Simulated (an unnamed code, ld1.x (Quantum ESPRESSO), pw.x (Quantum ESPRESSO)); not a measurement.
## pw.x on bcc Si: one setting changed

Potential: ultrasoft, ld1.x (Quantum ESPRESSO) 7.5, PBEsol; core [Ne], reference 3s2 3p2; waves: 3s (bound): rcut 1.50, rcutus 1.75 bohr; 3s channel at 2.75 Ry: rcut 1.50, rcutus 1.75 bohr; 3p (bound): rcut 1.15, rcutus 1.55 bohr; 3p channel at 0.3 Ry: rcut 1.15, rcutus 1.55 bohr; 3d channel at 0.35 Ry: rcut 1.55, rcutus 2.00 bohr; 3d channel at 2.55 Ry: rcut 1.55, rcutus 2.00 bohr; local part: all-electron potential smoothed inside 1.55 bohr (lloc = -1); core correction: a·sin(br)/r model core inside 1.70 bohr; augmentation: PSQ, inside the norm-conserving radii.

The reference run (k-mesh 15³, cutoffs 40/400 Ry, Fermi–Dirac 0.01 Ry, mixing_beta 0.4, conv_thr 1e-9, no spin) gives 0.30 GPa at 14.254 Å³/atom, where all-electron LAPW gives 0.14 GPa. This run, with its own iteration cap, changes ecutwfc to 8, a wrong or extreme entry chosen on purpose.

```
&control
  calculation='scf', prefix='x', pseudo_dir='./', outdir='./tmp', tstress=.true., disk_io='none'
/
&system
  ibrav=0, nat=1, ntyp=1, ecutwfc=8, ecutrho=400, nbnd=9,
  occupations='smearing', smearing='fd', degauss=0.01
/
&electrons
  conv_thr=1e-09, mixing_beta=0.4, electron_maxstep=70
/
ATOMIC_SPECIES
Si 1.0 Si.UPF
CELL_PARAMETERS angstrom
  -1.52742158 1.52742158 1.52742158
  1.52742158 -1.52742158 1.52742158
  1.52742158 1.52742158 -1.52742158
ATOMIC_POSITIONS crystal
Si 0.0000 0.0000 0.0000
K_POINTS automatic
15 15 15 0 0 0
```

```bash
pw.x < Si.scf.in > Si.scf.out
```

Task: How does the run end?

Result: It converges in 5 iterations; the free energy moves by +329.0 meV/atom and the pressure by -1.34 GPa. The result is not a property of the crystal.

```
Message from routine setup:
     using ibrav=0 with symmetry is DISCOURAGED, use correct ibrav instead
     lattice parameter (alat)  =       4.9994  a.u.
     unit-cell volume          =      96.1908 (a.u.)^3
     number of electrons       =         4.00
     number of Kohn-Sham states=            9
     kinetic-energy cutoff     =       8.0000  Ry
     charge density cutoff     =     400.0000  Ry
     scf convergence threshold =      1.0E-09
     Exchange-correlation= PBESOL
     number of k points=   120  Fermi-Dirac smearing, width (Ry)=  0.0100
     iteration #  1     ecut=     8.00 Ry     beta= 0.40
     total energy              =      -7.95613411 Ry
     estimated scf accuracy    <       0.00472065 Ry
     iteration #  2     ecut=     8.00 Ry     beta= 0.40
     total energy              =      -7.95574284 Ry
     estimated scf accuracy    <       0.00144831 Ry
     iteration #  3     ecut=     8.00 Ry     beta= 0.40
     total energy              =      -7.95581174 Ry
     estimated scf accuracy    <       0.00000575 Ry
     iteration #  4     ecut=     8.00 Ry     beta= 0.40
     total energy              =      -7.95581323 Ry
     estimated scf accuracy    <       0.00000002 Ry
     iteration #  5     ecut=     8.00 Ry     beta= 0.40
     the Fermi energy is    10.8261 ev
!    total energy              =      -7.95581399 Ry
     estimated scf accuracy    <          9.2E-11 Ry
     smearing contrib. (-TS)   =      -0.00180709 Ry
     The total energy is F=E-TS. E is the sum of the following terms:
     one-electron contribution =       4.71599284 Ry
     hartree contribution      =       0.02492964 Ry
     xc contribution           =      -2.60839174 Ry
     ewald contribution        =     -10.08653764 Ry
     convergence has been achieved in   5 iterations
          total   stress  (Ry/bohr**3)                   (kbar)     P=      -10.40
     Message from routine punch:
     Nothing written, as per user request (disk_io='none')
```

The run took about 2.8 s on one core of a shared host (Intel(R) Xeon(R) Platinum 8488C, 192 threads, 744 GiB, load 98).
